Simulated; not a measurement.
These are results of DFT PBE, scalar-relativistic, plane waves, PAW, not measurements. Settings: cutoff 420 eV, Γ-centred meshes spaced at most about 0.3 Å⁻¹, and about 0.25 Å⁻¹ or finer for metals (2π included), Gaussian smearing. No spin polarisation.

All energies are static (0 K, no zero-point motion).

Two forms of BeS₄ were relaxed alike.

A.

```cif
data_structure
_symmetry_space_group_name_H-M 'P4/mmm'
_symmetry_Int_Tables_number 123
_cell_length_a 5.0398
_cell_length_b 5.0398
_cell_length_c 3.3678
_cell_angle_alpha 90.000
_cell_angle_beta 90.000
_cell_angle_gamma 90.000
_cell_volume 85.54
loop_
_atom_site_label
_atom_site_type_symbol
_atom_site_symmetry_multiplicity
_atom_site_Wyckoff_symbol
_atom_site_fract_x
_atom_site_fract_y
_atom_site_fract_z
_atom_site_occupancy
Be1 Be 1 c 0.50000 0.50000 0.00000 1
S1 S 4 k 0.25352 0.25352 0.50000 1
```

B.

```cif
data_structure
_symmetry_space_group_name_H-M 'C2/m'
_symmetry_Int_Tables_number 12
_cell_length_a 7.3881
_cell_length_b 4.9051
_cell_length_c 6.2923
_cell_angle_alpha 90.000
_cell_angle_beta 106.455
_cell_angle_gamma 90.000
_cell_volume 218.69
loop_
_atom_site_label
_atom_site_type_symbol
_atom_site_symmetry_multiplicity
_atom_site_Wyckoff_symbol
_atom_site_fract_x
_atom_site_fract_y
_atom_site_fract_z
_atom_site_occupancy
Be1 Be 2 a 0.00000 0.00000 0.00000 1
S1 S 4 i 0.23810 0.00000 0.93590 1
S2 S 4 h 0.50000 0.19508 0.50000 1
```

Question: Which form is favoured at zero pressure, and by what margin per atom?

Answer: B is lower, by 60 meV/atom. A has space group P4/mmm (No. 123), 17.1 Å³/atom and no gap on its mesh; B has space group C2/m (No. 12), 21.9 Å³/atom and no gap. Counting S atoms around Be (those within 1.25 times the shortest such distance or 1.15 times the sum of covalent radii, 1.27 where that leaves under three; the shortest distance is added where it exceeds 1.18 times the sum of covalent radii), A has Be 8 from 2.4 Å and B has Be 2. B holds S–S pairs (shortest 1.91 Å); in A the shortest S–S distance is 2.48 Å, near bonding range too. Even the lower one lies +0.22 eV/atom against the reference forms of the elements (uncorrected), so neither is stable at this level. In A, Be has 8 S at 2.43 Å; around S lie 2 Be at 2.43 Å and 4 S at 2.48–2.56 Å. In B, Be is surrounded by 2 S at 1.91 Å; around S on a site of symmetry m lies 1 Be at 1.91 Å; S on a site of symmetry 2 is surrounded by 1 S at 1.91 Å. Both come from invented guesses. The lowest form computed isn't among them: it has space group Cmmm (No. 65), 28.0 Å³/atom and lies 32 meV/atom below the best shown.

Weakly bound directions are ill-defined at this level, which has no dispersion term (C2/m), and this can change margins and order among such cells. Cells relaxed within their symmetry can be saddle points. Some structure types and database cells were kept out of the candidates from the start, so a known form may be missing.
